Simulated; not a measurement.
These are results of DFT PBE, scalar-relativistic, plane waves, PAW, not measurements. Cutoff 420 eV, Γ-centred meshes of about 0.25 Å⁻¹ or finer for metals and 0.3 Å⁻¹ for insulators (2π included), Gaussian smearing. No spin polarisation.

These are static total energies at zero pressure.

Two forms of Ga₂PdS₂ were relaxed alike.

A.

Space group Amm2 (No. 38). a = 4.306 Å, b = 7.635 Å, c = 6.538 Å, α = 90.00°, β = 90.00°, γ = 90.00°
```csv
atom,site,symmetry,x,y,z
Ga,4d,m..,0.0000,0.7985,0.7277
Pd,2a,mm2,0.0000,0.0000,0.4099
S,2b,mm2,0.5000,0.0000,0.5952
S,2a,mm2,0.0000,0.0000,0.0255
```

B.

Space group P4/mbm (No. 127). a = 7.263 Å, b = 7.263 Å, c = 3.638 Å, α = 90.00°, β = 90.00°, γ = 90.00°
```tsv
atom	site	symmetry	x	y	z
Ga	4h	m.2m	0.1200	0.6200	0.5000
Pd	2a	4/m..	0.0000	0.0000	0.0000
S	4g	m.2m	0.2588	0.7588	0.0000
```

**Question.** Which would you expect to be lower, and how large is the difference?

**Answer.** B is lower, by 21 meV/atom. A has space group Amm2 (No. 38), 21.5 Å³/atom and no gap on its mesh; B has space group P4/mbm (No. 127), 19.2 Å³/atom and no gap. Counting S atoms around Ga and Pd (those within 1.25 times the shortest such distance or 1.15 times the sum of covalent radii, 1.27 where that leaves under three), A has Ga 4, Pd 3 and B has Ga 2, Pd 4. The denser one is the lower, and pressure would at first widen the difference. Both come from trial cells of a structure search, whose lowest cell (P-1, 21.5 Å³/atom) lies 276 meV/atom below the lower of the two.

The k mesh leaves some 4 meV/atom of noise in the energy of each metallic cell. Trial moments fell under 0.15 μB along the way in Amm2 and P4/mbm; another start might hold them. Cells relaxed within their symmetry can be saddle points. Some candidate types were left out of the draw beforehand, so a known form may be missing.

Wall time of the runs with 5 to 10 atoms in the input, where recorded: PBE single point (4 runs), 43 s to 2.7 min each on one thread; PBE cell relaxation (3 runs), 4.5 to 6.4 min each on 1 to 4 threads. They ran on Arm Neoverse N1. Launch command of the longest: `dft run input.yaml --threads 4 --pin off --max-ram 10240MiB --backend cpu --events-out ev --progress --plain --runs-dir out`. Each time covers all that its run computed. The hosts were shared with other jobs. The program was a development build.
